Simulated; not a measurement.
Method: DFT PBE, scalar-relativistic, plane waves, PAW. All cells share a 420 eV cutoff and Γ-centred k meshes spaced at most about 0.3 Å⁻¹ (about 0.25 or finer for metals, 2π included). No spin polarisation.

Temperature and zero-point effects are left out.

**Question.** Order these relaxed structures of Sc₂InSb₃ by energy, lowest first, with the energy over the lowest of them.
A.

```cif
data_structure
_symmetry_space_group_name_H-M 'Immm'
_symmetry_Int_Tables_number 71
_cell_length_a 4.1884
_cell_length_b 5.9468
_cell_length_c 13.1305
_cell_angle_alpha 90.000
_cell_angle_beta 90.000
_cell_angle_gamma 90.000
_cell_volume 327.05
loop_
_atom_site_label
_atom_site_type_symbol
_atom_site_symmetry_multiplicity
_atom_site_Wyckoff_symbol
_atom_site_fract_x
_atom_site_fract_y
_atom_site_fract_z
_atom_site_occupancy
Sc1 Sc 4 i 0.00000 0.00000 0.66442 1
In1 In 2 a 0.00000 0.00000 0.00000 1
Sb1 Sb 2 d 0.00000 0.50000 0.00000 1
Sb2 Sb 4 j 0.50000 0.00000 0.82402 1
```

B.

```cif
data_structure
_symmetry_space_group_name_H-M 'P6/mmm'
_symmetry_Int_Tables_number 191
_cell_length_a 6.6008
_cell_length_b 6.6008
_cell_length_c 4.4248
_cell_angle_alpha 90.000
_cell_angle_beta 90.000
_cell_angle_gamma 120.000
_cell_volume 166.97
loop_
_atom_site_label
_atom_site_type_symbol
_atom_site_symmetry_multiplicity
_atom_site_Wyckoff_symbol
_atom_site_fract_x
_atom_site_fract_y
_atom_site_fract_z
_atom_site_occupancy
Sc1 Sc 2 c 0.33333 0.66667 0.00000 1
In1 In 1 a 0.00000 0.00000 0.00000 1
Sb1 Sb 3 g 0.00000 0.50000 0.50000 1
```

C.

```cif
data_structure
_symmetry_space_group_name_H-M 'P3m1'
_symmetry_Int_Tables_number 156
_cell_length_a 4.3154
_cell_length_b 4.3154
_cell_length_c 10.7987
_cell_angle_alpha 90.000
_cell_angle_beta 90.000
_cell_angle_gamma 120.000
_cell_volume 174.16
loop_
_atom_site_label
_atom_site_type_symbol
_atom_site_symmetry_multiplicity
_atom_site_Wyckoff_symbol
_atom_site_fract_x
_atom_site_fract_y
_atom_site_fract_z
_atom_site_occupancy
Sc1 Sc 1 a 0.00000 0.00000 0.45676 1
Sc2 Sc 1 c 0.66667 0.33333 0.15681 1
In1 In 1 a 0.00000 0.00000 0.76369 1
Sb1 Sb 1 c 0.66667 0.33333 0.62037 1
Sb2 Sb 1 a 0.00000 0.00000 0.01939 1
Sb3 Sb 1 b 0.33333 0.66667 0.31298 1
```

**Answer.** C (0 meV/atom), A (27 meV/atom), B (90 meV/atom). Forms: C P3m1; A Immm; B P6/mmm. Counting Sb atoms around In and Sc (those within 1.25 times the shortest such distance or 1.15 times the sum of covalent radii; the shortest distance is added where it is long for a bond): C has Sc 6, In 4; A has Sc 6, In 6; B has Sc 6, In 12 from 4.0 Å. All come from invented guesses. The lowest form computed isn't among them: it has Sc and In ordered on rock salt sites, space group I4/mmm (No. 139), 27.2 Å³/atom and lies 19 meV/atom below the best shown.

For metals, differences of a few meV/atom aren't resolved. These runs have no spin–orbit coupling, which can matter for Sb. Cells relaxed within their symmetry can be saddle points. Some candidate types were left out of the draw beforehand, so a known form may be missing.
